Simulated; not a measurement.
All cells below were computed with r2SCAN (plane-wave PAW, no spin polarisation, atoms fixed as given).

**Question.** Rank them by the largest force on an atom, smallest first.
A.
HfScSb (500 eV, 9×9×5 mesh on the cell that ran, as a rule the primitive one, fermi-dirac 0.0162 eV)
```
Sb Sc Hf
1.0
     2.07206    3.58892    0.00000
    -2.07206    3.58892    0.00000
     0.00000    0.00000    6.71961
Sb Sc Hf
1 1 1
Direct
  0.33330 0.33340 0.22600
  0.33330 0.33340 0.63100
  0.00000 0.00000 0.00000
```
B.
Te (500 eV, 6×6×6 mesh on the cell that ran, as a rule the primitive one, gaussian 0.0417 eV)
```
CELL_PARAMETERS angstrom
-0.09196 2.66950 2.65806
2.61853 -0.03744 2.60353
2.60169 2.59815 -0.02061
ATOMIC_POSITIONS crystal
Te 0.03574 0.95375 0.99705
```
C.
CaMoPb (500 eV, 8×8×3 mesh on the cell that ran, as a rule the primitive one, fermi-dirac 0.0809 eV)
Space group P-6m2 (No. 187). a = 5.029 Å, b = 5.029 Å, c = 11.203 Å, α = 90.00°, β = 90.00°, γ = 120.00°
```tsv
atom	site	symmetry	x	y	z
Ca	2g	3m.	0.0000	0.0000	0.3342
Ca	1a	-6m2	0.0000	0.0000	0.0000
Mo	2h	3m.	0.3333	0.6667	0.2080
Mo	1f	-6m2	0.6667	0.3333	0.5000
Pb	2i	3m.	0.6667	0.3333	0.1533
Pb	1d	-6m2	0.3333	0.6667	0.5000
```

**Answer.** B (0.00 eV/Å), C (1.21 eV/Å), A (1.47 eV/Å).

Origins: Te, a cell with some sites substituted; CaMoPb, a known structure type with other elements, at an estimated volume; HfScSb, a known structure type with other elements, at an estimated volume. Caveats for one or more cells: many states at the Fermi level without spin polarisation, so a magnetic state may lie lower; the k mesh is coarse if the cell is a metal.

Cost: 3 timed runs behind this took 13 s to 4.3 min of wall time each, on 1 to 2 threads of Arm Neoverse N1 (where recorded). Some hosts were shared, so the times are rough. The program was a development build.
